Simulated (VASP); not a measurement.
# GaSb (F-43m) in VASP: a series of runs

Runs on GaSb. Level: PBEsol. Tasks: single point, relaxation of cell and atoms.

All numbers are computed with VASP 6.6.1; they aren't measurements. Logs are shortened: lines on timing, memory, paths and dates and some standing lists are left out, and cuts for length are marked.

**Experimental background.**

From a printed reference work, data compilation, for a bulk crystal of GaSb at 4.2 K: band gap 0.811 eV (direct).

How close the calculation comes is told below.

### 1 The cell of the first run

It takes space group F-43m (No. 216, cubic). Conventional cell: a = 6.115 Å, b = 6.115 Å, c = 6.115 Å, α = 90.00°, β = 90.00°, γ = 90.00°. Within 3.5 Å of Ga (site symmetry -43m) lie 4 Sb at 2.65 Å. Sb (site symmetry -43m) has 4 Ga at 2.65 Å within 3.5 Å.

### 2 Single point, PBEsol

INCAR

```
SYSTEM = GaSb
ALGO     = Normal         ! electronic algorithm
EDIFF    = 1E-6           ! SCF threshold, eV
ENCUT    = 500            ! plane-wave cutoff, eV
GGA      = PS             ! functional
GGA_COMPAT= .FALSE.      
ISIF     = 2              ! what is computed and relaxed
ISMEAR   = 0              ! smearing method
LASPH    = .TRUE.         ! aspherical terms in the spheres
LCHARG   = .TRUE.         ! write CHGCAR
LELF     = .TRUE.         ! ELF
LREAL    = .FALSE.        ! projectors in reciprocal space
LVHAR    = .TRUE.       
LWAVE    = .FALSE.        ! write WAVECAR
NBANDS   = 16             ! bands
NELM     = 120            ! most SCF steps
PREC     = Accurate       ! precision mode
SIGMA    = 0.02           ! smearing width, eV
```

KPOINTS

```
k-points
0
G
  6 6 6
  0 0 0
```

POSCAR

```
GaSb
1.0
    0.0000000000      3.0575141636      3.0575141636
    3.0575141636      0.0000000000      3.0575141636
    3.0575141636      3.0575141636      0.0000000000
Ga Sb
1 1
Direct
    0.0000000000      0.0000000000      0.0000000000
    0.2500000000      0.2500000000      0.2500000000
```

Potentials or basis: VASP PAW PBE potentials, release 64 (Ga_d, Sb).

On the command line:

```console
> cat potpaw_PBE.64/Ga_d/POTCAR potpaw_PBE.64/Sb/POTCAR > POTCAR
> mpirun -np 1 vasp_std > vasp.out
```

OUTCAR:

```text
SYSTEM = GaSb
   EDIFF = 1E-6
   ENCUT = 500
   GGA = PS
   ISIF = 2
   ISMEAR = 0
   LASPH = .TRUE.
   LREAL = .FALSE.
   NELM = 120
   PREC = Accurate

 ion  position               nearest neighbor table
   1  0.000  0.000  0.000-   2 2.65   2 2.65   2 2.65   2 2.65
   2  0.250  0.250  0.250-   1 2.65   1 2.65   1 2.65   1 2.65

  LATTYP: Found a face centered cubic cell.
 ALAT       =     6.1150283272

  Lattice vectors:

 A1 = (   0.0000000000,   3.0575141636,   3.0575141636)
 A2 = (   3.0575141636,   0.0000000000,   3.0575141636)
 A3 = (   3.0575141636,   3.0575141636,   0.0000000000)

Analysis of symmetry for initial positions (statically):
=====================================================================
 Subroutine PRICEL returns:
 Original cell was already a primitive cell.

 Routine SETGRP: Setting up the symmetry group for a
 face centered cubic supercell.

 Subroutine GETGRP returns: Found 24 space group operations
 (whereof 24 operations were pure point group operations)
 out of a pool of 48 trial point group operations.

The static configuration has the point symmetry T_d .

Analysis of symmetry for dynamics (positions and initial velocities):
=====================================================================
 Subroutine PRICEL returns:
 Original cell was already a primitive cell.

 Routine SETGRP: Setting up the symmetry group for a
 face centered cubic supercell.

 Subroutine GETGRP returns: Found 24 space group operations
 (whereof 24 operations were pure point group operations)
 out of a pool of 48 trial point group operations.

The dynamic configuration has the point symmetry T_d .

 Subroutine INISYM returns: Found 24 space group operations
 (whereof 24 operations are pure point group operations),
 and found     1 'primitive' translations

----------------------------------------------------------------------------------------

                                     Primitive cell

  volume of cell :      57.1657

  direct lattice vectors                    reciprocal lattice vectors
     0.000000000  3.057514164  3.057514164    -0.163531540  0.163531540  0.163531540
     3.057514164  0.000000000  3.057514164     0.163531540 -0.163531540  0.163531540
     3.057514164  3.057514164  0.000000000     0.163531540  0.163531540 -0.163531540

  length of vectors
     4.323977997  4.323977997  4.323977997     0.283244936  0.283244936  0.283244936

  position of ions in fractional coordinates (direct lattice)
     0.000000000  0.000000000  0.000000000
     0.250000000  0.250000000  0.250000000

  ion indices of the primitive-cell ions
   primitive index   ion index
                 1           1
                 2           2

----------------------------------------------------------------------------------------

 KPOINTS: k-points

Automatic generation of k-mesh.
 Grid dimensions read from file:
 generate k-points for:    6    6    6

 Generating k-lattice:

  Cartesian coordinates                     Fractional coordinates (reciprocal lattice)
    -0.027255257  0.027255257  0.027255257     0.166666667  0.000000000  0.000000000
     0.027255257 -0.027255257  0.027255257     0.000000000  0.166666667  0.000000000
     0.027255257  0.027255257 -0.027255257     0.000000000  0.000000000  0.166666667

  Length of vectors
     0.047207489  0.047207489  0.047207489

  Shift w.r.t. Gamma in fractional coordinates (k-lattice)
     0.000000000  0.000000000  0.000000000

 Subroutine IBZKPT returns following result:
 ===========================================

 Found     16 irreducible k-points:

 Following reciprocal coordinates:
            Coordinates               Weight
  0.000000  0.000000  0.000000      1.000000
  0.166667  0.000000  0.000000      8.000000
  0.333333  0.000000  0.000000      8.000000
  0.500000  0.000000  0.000000      4.000000
  0.166667  0.166667  0.000000      6.000000
  0.333333  0.166667  0.000000     24.000000
[... 8 lines left out ...]
 -0.333333  0.333333  0.166667     24.000000
 -0.333333  0.500000  0.166667     12.000000
   k-points           NKPTS =     16   k-points in BZ     NKDIM =     16   number of bands    NBANDS=     16
   number of dos      NEDOS =    301   number of ions     NIONS =      2
   total plane-waves  NPLWV =  32768
   dimension x,y,z NGX =    32 NGY =   32 NGZ =   32
   dimension x,y,z NGXF=    64 NGYF=   64 NGZF=   64
   ions per type =               1   1
   NGX,Y,Z   is equivalent  to a cutoff of  12.30, 12.30, 12.30 a.u.
   NGXF,Y,Z  is equivalent  to a cutoff of  24.61, 24.61, 24.61 a.u.
 SYSTEM =  GaSb
   PREC   = accura    normal or accurate (medium, high low for compatibility)
   ISTART =      0    job   : 0-new  1-cont  2-samecut
   ICHARG =      2    charge: 1-file 2-atom 10-const
   ISPIN  =      1    spin polarized calculation?
   LNONCOLLINEAR =      F non collinear calculations
   LSORBIT =      F    spin-orbit coupling
   LASPH  =      T    aspherical Exc in radial PAW
   ENCUT  =  500.0 eV  36.75 Ry    6.06 a.u.   7.88  7.88  7.88*2*pi/ulx,y,z
   NELM   =    120;   NELMIN=  2; NELMDL= -5     # of ELM steps
   EDIFF  = 0.1E-05   stopping-criterion for ELM
   LREAL  =      F    real-space projection
   EDIFFG = 0.1E-04   stopping-criterion for IOM
   NSW    =      0    number of steps for IOM
   IBRION =     -1    ionic relax: 0-MD 1-quasi-New 2-CG
   NFREE  =      0    steps in history (QN), initial steepest desc. (CG)
   ISIF   =      2    stress and relaxation
   ISYM   =      2    0-nonsym 1-usesym 2-fastsym
   POTIM  = 0.5000    time-step for ionic-motion
   TEBEG  =    0.0;   TEEND  =   0.0 temperature during run
   PSTRESS=    0.0 pullay stress
   NELECT =      18.0000    total number of electrons
   NUPDOWN=      -1.0000    fix difference up-down
   EMIN   =  10.00;   EMAX   =-10.00  energy-range for DOS
   EFERMI =   0.00;   METHOD = LEGACY
   ISMEAR =     0;   SIGMA  =   0.02  broadening in eV -4-tet -1-fermi 0-gaus
   EFERMI_NEDOS =   21; number of points for ismear=-14 and -15
   IALGO  =     38    algorithm
   IMIX   =      4    mixing-type and parameters
     AMIX     =   0.40;   BMIX     =  1.00
     AMIX_MAG =   1.60;   BMIX_MAG =  1.00
  volume/ion in A,a.u.               =      28.58       192.89
  Fermi-wavevector in a.u.,A,eV,Ry     =   1.113749  2.104680 16.877157  1.240436
  Thomas-Fermi vector in A             =   2.250337
   LORBIT       =      0    0 simple, 1 ext, 2 COOP (PROOUT), +10 PAW based schemes
   GGA     = PS    functional components
   LHFCALC =     F    Hartree Fock is set to
   AEXX    =    0.0000 exact exchange contribution
   IVDW    =     0    specifies the selected vdW correction
   LEPSILON=     F    determine dielectric tensor
   LRPA    =     F    only Hartree local field effects (RPA)
 non-spin polarized calculation
 Gauss-broadening in eV      SIGMA  =   0.02
  energy-cutoff  :      500.00
  volume of cell :       57.17
 maximum number of plane-waves:      1464
   NGX = 15   NGY = 15   NGZ = 15

 number of electron      17.9999986 magnetization

 Free energy of the ion-electron system (eV)
  ---------------------------------------------------
  ext. energy  EPLUGINS =         0.00000000
  ---------------------------------------------------
  free energy    TOTEN  =        -8.12173877 eV

  energy without entropy =       -8.12157235  energy(sigma->0) =       -8.12165556

 E-fermi :   4.7637     XC(G=0):  -9.2681

 val. band max:        4.7542976759   @ k =   0.0000   0.0000   0.0000
 cond. band min:       5.1012123960   @ k =   0.5000   0.0000   0.0000
 fundamental gap:      0.3469147201
 Fermi energy:         4.7636879653

 k-point     1 :       0.0000    0.0000    0.0000
  band No.  band energies     occupation
      1     -10.2531      2.00000
      2     -10.2531      2.00000
      3     -10.2531      2.00000
      4     -10.2027      2.00000
      5     -10.2027      2.00000
      6      -6.7601      2.00000
[... 8 lines left out ...]
     15      13.3531      0.00000
     16      13.3531      0.00000

 k-point     2 :       0.1667    0.0000    0.0000
  band No.  band energies     occupation
      1     -10.2604      2.00000
      2     -10.2500      2.00000
      3     -10.2500      2.00000
      4     -10.2030      2.00000
      5     -10.2030      2.00000
      6      -6.4768      2.00000
[... 8 lines left out ...]
     15      12.3176      0.00000
     16      12.3176      0.00000

 k-point     3 :       0.3333    0.0000    0.0000
  band No.  band energies     occupation
      1     -10.2746      2.00000
      2     -10.2445      2.00000
      3     -10.2445      2.00000
      4     -10.2029      2.00000
      5     -10.2029      2.00000
      6      -5.7209      2.00000
[... 8 lines left out ...]
     15      12.8238      0.00000
     16      12.8238      0.00000

 k-point     4 :       0.5000    0.0000    0.0000
  band No.  band energies     occupation
      1     -10.2816      2.00000
      2     -10.2422      2.00000
      3     -10.2422      2.00000
      4     -10.2024      2.00000
      5     -10.2024      2.00000
      6      -5.1243      2.00000
[... 8 lines left out ...]
     15      14.6106      0.00000
     16      14.6106      0.00000
[... 172 lines left out ...]
 k-point    14 :       0.5000    0.3333    0.1667
  band No.  band energies     occupation
      1     -10.2863      2.00000
      2     -10.2383      2.00000
      3     -10.2354      2.00000
      4     -10.2082      2.00000
      5     -10.2013      2.00000
      6      -5.0738      2.00000
[... 8 lines left out ...]
     15      13.7237      0.00000
     16      15.6770      0.00000

 k-point    15 :      -0.3333    0.3333    0.1667
  band No.  band energies     occupation
      1     -10.2895      2.00000
      2     -10.2377      2.00000
      3     -10.2328      2.00000
      4     -10.2075      2.00000
      5     -10.2025      2.00000
      6      -4.5400      2.00000
[... 8 lines left out ...]
     15      15.1441      0.00000
     16      15.4026      0.00000

 k-point    16 :      -0.3333    0.5000    0.1667
  band No.  band energies     occupation
      1     -10.2942      2.00000
      2     -10.2340      2.00000
      3     -10.2294      2.00000
      4     -10.2108      2.00000
      5     -10.2010      2.00000
      6      -4.2565      2.00000
[... 8 lines left out ...]
     15      14.7697      0.00000
     16      16.0866      0.00000

------------------------ aborting loop because EDIFF is reached ----------------------------------------

  FORCE on cell =-STRESS in cart. coord.  units (eV):
  Direction    XX          YY          ZZ          XY          YZ          ZX
  --------------------------------------------------------------------------------------
  -------------------------------------------------------------------------------------
  Total        0.0241727      0.0241727      0.0241727      0.0000000      0.0000000      0.0000000
  in kB        0.6774863      0.6774863      0.6774863      0.0000000      0.0000000      0.0000000
  external PRESSURE =       0.6774863 kB  Pullay stress =       0.0000000 kB

 VOLUME and BASIS-vectors are now :
 -----------------------------------------------------------------------------
  energy-cutoff  :      500.00
  volume of cell :       57.17
      direct lattice vectors                 reciprocal lattice vectors
     0.000000000  3.057514164  3.057514164    -0.163531540  0.163531540  0.163531540
     3.057514164  0.000000000  3.057514164     0.163531540 -0.163531540  0.163531540
     3.057514164  3.057514164  0.000000000     0.163531540  0.163531540 -0.163531540

 POSITION                                       TOTAL-FORCE (eV/Angst)
 -----------------------------------------------------------------------------------
      0.00000      0.00000      0.00000         0.000000      0.000000      0.000000
      1.52876      1.52876      1.52876        -0.000000     -0.000000     -0.000000
 -----------------------------------------------------------------------------------
    total drift:                                0.000000      0.000000      0.000000

  FREE ENERGIE OF THE ION-ELECTRON SYSTEM (eV)
  ---------------------------------------------------
  free  energy   TOTEN  =        -8.1217387651 eV

  energy  without entropy=       -8.1215723469  energy(sigma->0) =       -8.12165556
```

Wall time 27 s (1 thread of Intel Xeon (Emerald Rapids), shared host); peak memory 0.17 GiB.

Results:

```yaml
Free_energy: -8.1217 eV
Pressure: 0.1 GPa
Band_gap_on_the_k_mesh: zero (filled and empty bands touch)
```

Caveat: semilocal functionals underestimate gaps, and a narrow one can read as zero; the PAW data sets were made with another functional, which shifts forces and pressure a little; spin-orbit coupling is left out, which moves the levels of the heavy elements.

### 3 Single point, PBEsol

This run uses another cell than the first one, of 26.33 Å³/atom.

INCAR

```
PREC = Accurate
ENCUT = 500
EDIFF = 1E-6
ISMEAR = 0
SIGMA = 0.02
LREAL = F
LASPH = T
NELM = 120
ALGO = Normal
ISIF = 2
LWAVE = F
LCHARG = F
GGA = PS
NBANDS = 16
GGA_COMPAT = F
```

KPOINTS

```
regular mesh
0
Gamma
  6 6 6
```

POSCAR

```
GaSb
1.0
    0.0000000000      2.9748531336      2.9748531336
    2.9748531336      0.0000000000      2.9748531336
    2.9748531336      2.9748531336      0.0000000000
Ga Sb
1 1
Direct
    0.0000000000      0.0000000000      0.0000000000
    0.2500000000      0.2500000000      0.2500000000
```

Potentials or basis: VASP PAW PBE potentials, release 64 (Ga_d, Sb).

On the command line:

```console
> cat potpaw_PBE.64/Ga_d/POTCAR potpaw_PBE.64/Sb/POTCAR > POTCAR
> mpirun -np 1 vasp_std > vasp.out
```

Run time: 14 s. Hardware: 1 thread of Intel Xeon 8481C, shared host; peak memory 0.18 GiB.

Results (log left out):

| Quantity | Value |
| --- | --- |
| Free energy | -8.0555 eV |
| Pressure | 5.1 GPa |
| Band gap on the k mesh | 0.53 eV (least direct gap 0.60 eV) |

Levels at points of the mesh, in eV from the valence-band top:
| k point | band 7 | band 8 | band 9 | band 10 | band 11 | band 12 |
| --- | --- | --- | --- | --- | --- | --- |
| (0.00, 0.00, 0.00) | 0.00 | 0.00 | 0.00 | 0.60 | 2.72 | 2.72 |
| (0.50, 0.00, 0.00) | -6.85 | -1.30 | -1.30 | 0.53 | 3.70 | 3.70 |
| (0.50, 0.50, 0.00) | -7.24 | -2.90 | -2.90 | 0.73 | 0.98 | 9.22 |

Caveat: the cell stands under pressure; semilocal functionals underestimate gaps, and a narrow one can read as zero; the PAW data sets were made with another functional, which shifts forces and pressure a little; spin-orbit coupling is left out, which moves the levels of the heavy elements. A k mesh can miss the band edges.

### 4 Single point, PBEsol

This run uses another cell than the first one, of 27.51 Å³/atom.

INCAR

```
ALGO = Normal
EDIFF = 1E-6
ENCUT = 500
GGA = PS
GGA_COMPAT = F
ISIF = 2
ISMEAR = 0
LASPH = T
LCHARG = F
LREAL = F
LWAVE = F
NBANDS = 16
NELM = 120
PREC = Accurate
SIGMA = 0.02
```

KPOINTS

```
k-points
0
Gamma
  6 6 6
```

POSCAR

```
GaSb
1.0
    0.0000000000      3.0188612040      3.0188612040
    3.0188612040      0.0000000000      3.0188612040
    3.0188612040      3.0188612040      0.0000000000
Ga Sb
1 1
Direct
    0.0000000000      0.0000000000      0.0000000000
    0.2500000000      0.2500000000      0.2500000000
```

On the command line:

```console
> cat potpaw_PBE.64/Ga_d/POTCAR potpaw_PBE.64/Sb/POTCAR > POTCAR
> mpirun -np 1 vasp_std > vasp.out
```

It took 7.7 s on 1 thread of Intel Xeon 8481C, shared host; peak memory 0.18 GiB.

It converged, with:

```yaml
Free_energy: -8.1083 eV
Pressure: 2.1 GPa
Band_gap_on_the_k_mesh: 0.27 eV
```

Levels at points of the mesh, in eV from the valence-band top:
| k point | band 5 | band 6 | band 7 | band 8 | band 9 | band 10 | band 11 | band 12 | band 13 | band 14 |
| --- | --- | --- | --- | --- | --- | --- | --- | --- | --- | --- |
| (0.00, 0.00, 0.00) | -15.04 | -11.79 | 0.00 | 0.00 | 0.00 | 0.27 | 2.74 | 2.74 | 2.74 | 5.66 |
| (0.50, 0.00, 0.00) | -15.04 | -10.05 | -6.60 | -1.22 | -1.22 | 0.43 | 3.71 | 3.71 | 6.29 | 9.49 |
| (0.50, 0.50, 0.00) | -15.03 | -9.16 | -7.02 | -2.73 | -2.73 | 0.79 | 1.08 | 8.92 | 8.92 | 10.32 |

Caveat: semilocal functionals underestimate gaps, and a narrow one can read as zero; the PAW data sets were made with another functional, which shifts forces and pressure a little; spin-orbit coupling is left out, which moves the levels of the heavy elements. A k mesh can miss the band edges.

(Part 1 of 2 ends here.)

The gap in the log of VASP goes by the Fermi energy; the results here count the filled bands.